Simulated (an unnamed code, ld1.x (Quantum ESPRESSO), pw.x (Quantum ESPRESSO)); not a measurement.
# From atom to crystal: ultrasoft potential for carbon

C (Z = 6), ultrasoft, made with ld1.x (Quantum ESPRESSO) 7.5 (PBE, scalar-relativistic). Core [He], reference 2s2 2p2. Waves: 2s (bound): rcut 0.85, rcutus 1.05 bohr; 2s channel at 3.8 Ry: rcut 0.85, rcutus 1.05 bohr; 2p (bound): rcut 1.45, rcutus 1.70 bohr; 2p channel at 2.5 Ry: rcut 1.45, rcutus 1.70 bohr; 3d channel at 0.25 Ry: rcut 1.10, rcutus 1.40 bohr; 3d channel at 3 Ry: rcut 1.10, rcutus 1.40 bohr. Local part: all-electron potential smoothed inside 1.00 bohr (lloc = -2). Core correction: none. Augmentation charge: PSQ, inside the norm-conserving radii.

Crystal test: bcc C in pw.x 7.5, no spin, 18³ k-points, Fermi–Dirac smearing 0.01 Ry, cutoffs 45/560 Ry. The reference is all-electron LAPW (unnamed code) with the same functional, mesh and smearing; V0 and B0 come from Birch–Murnaghan fits to the pressures at five volumes. Errors are pseudo minus all-electron; Δ is the rms difference of the E(V) curves that follow from these fits, minima aligned, over ±6 % about the mean V0. Mesh and smearing are coarse, so the numbers serve the comparison and aren't converged zero-temperature values; the lattice is a test structure that the element need not adopt.

```csv
V (Å³/atom),P all-electron (GPa),P pseudo (GPa)
6.226,15.56,14.48
6.390,9.46,8.50
6.554,4.10,3.24
6.718,-0.60,-1.38
6.882,-4.71,-5.41
```

All-electron: a0 = 2.375 Å (V0 = 6.70 Å³/atom), B0 = 182.8 GPa.

Pseudopotential: mean pressure error (GPa): -0.88; a0 (Å): 2.371; a0 error (%): -0.14; B0 error (%): +0.0; Δ (meV/atom): 1.2.

Problem. At the middle volume, how do free energy and pressure move when the wave cutoff is lowered (ecutrho held at 560 Ry)?

Solution.

```json
{"cutoff (Ry)": "20", "shift of F (meV/atom)": "+262.5", "shift of P (GPa)": "-15.18"}
{"cutoff (Ry)": "27", "shift of F (meV/atom)": "+75.4", "shift of P (GPa)": "-4.12"}
{"cutoff (Ry)": "36", "shift of F (meV/atom)": "+11.7", "shift of P (GPa)": "-0.96"}
```

The run at the middle volume (195 k-points, 6 iterations) took about 5.7 s on one core of a shared host (Neoverse-V2, 96 threads, 742 GiB, load 70).
